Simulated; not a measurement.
## Ba started on a Sr site in cubic perovskite SrZrO3, 40 atoms, charge 0

All numbers come from an electronic-structure code (PAW, plane waves, no spin–orbit coupling) at the single k point (¼, ¼, ¼) without its symmetry partners. The atoms were relaxed with PBEsol in a fixed cell; other functionals are single points on those atoms unless said otherwise. The valence top and gap of the host come from its small cell on a dense mesh, with the band extrema sought between the mesh points, lined up by the mean potential, PBEsol gap 3.31 eV, HSE06 (atoms relaxed with HSE06) gap 4.90 eV.

Relaxed structure:

```
Sr Ba Zr O
1.0
     8.26000    0.00000    0.00000
     0.00000    8.26000    0.00000
     0.00000    0.00000    8.26000
Sr Ba Zr O
7 1 8 24
Direct
  0.01221 0.99921 0.02112
  0.01363 0.99901 0.50998
  0.99248 0.49984 0.98342
  0.98311 0.49941 0.48966
  0.51752 0.99960 0.01188
  0.51236 0.99977 0.51745
  0.48039 0.49937 0.98872
  0.49297 0.49952 0.49089
  0.24977 0.24847 0.25016
  0.24733 0.24749 0.75188
  0.25011 0.75050 0.25020
  0.24765 0.75116 0.75178
  0.75151 0.24824 0.24872
  0.75122 0.24818 0.75185
  0.75142 0.75053 0.24865
  0.75140 0.75060 0.75155
  0.21448 0.28481 0.00081
  0.28069 0.20993 0.50089
  0.21748 0.71361 0.00073
  0.27861 0.78941 0.50086
  0.78531 0.21057 0.99972
  0.72444 0.27827 0.49908
  0.78298 0.78822 0.99969
  0.72731 0.71958 0.49895
  0.00077 0.20574 0.28067
  0.99904 0.28879 0.71676
  0.00094 0.79293 0.27811
  0.99914 0.70884 0.71948
  0.50023 0.28578 0.21379
  0.49923 0.21163 0.78142
  0.50037 0.71220 0.21588
  0.49942 0.78675 0.77886
  0.27981 0.99945 0.20455
  0.20068 0.99923 0.77939
  0.21647 0.49940 0.29012
  0.28653 0.49914 0.73318
  0.70249 0.99931 0.27391
  0.77654 0.99918 0.70753
  0.79714 0.49921 0.22555
  0.71967 0.49908 0.79176
```

Chemical potentials μ are those of reference phases of the elements at zero temperature by the same functional (the usual solids, diamond for C, grey Sn, and the molecules H2, N2, O2, F2, Cl2, Br2 and S8).

```csv
functional,E(defect) − E(host) − Σ nμ + q·E_VBM (eV),monopole (eV),alignment (eV),formation energy at E_F = VBM (eV),moment (μB),"wall time, shared host"
PBEsol,-1.99,0.00,0.00,-1.99,0 (no spin),8.1 s on NVIDIA GB300 (relaxation)
HSE06 (atoms relaxed with HSE06),-1.66,0.00,0.00,-1.66,0 (no spin),20 s on NVIDIA GB300 (relaxation)
```

All elements are taken at their own reference at once; growth conditions shift these energies, within the limits that competing phases set.

The ideal cubic host may itself distort, and that gain is in these energies.

One k point and a cell of this size can leave errors of several tenths of an eV in such numbers.
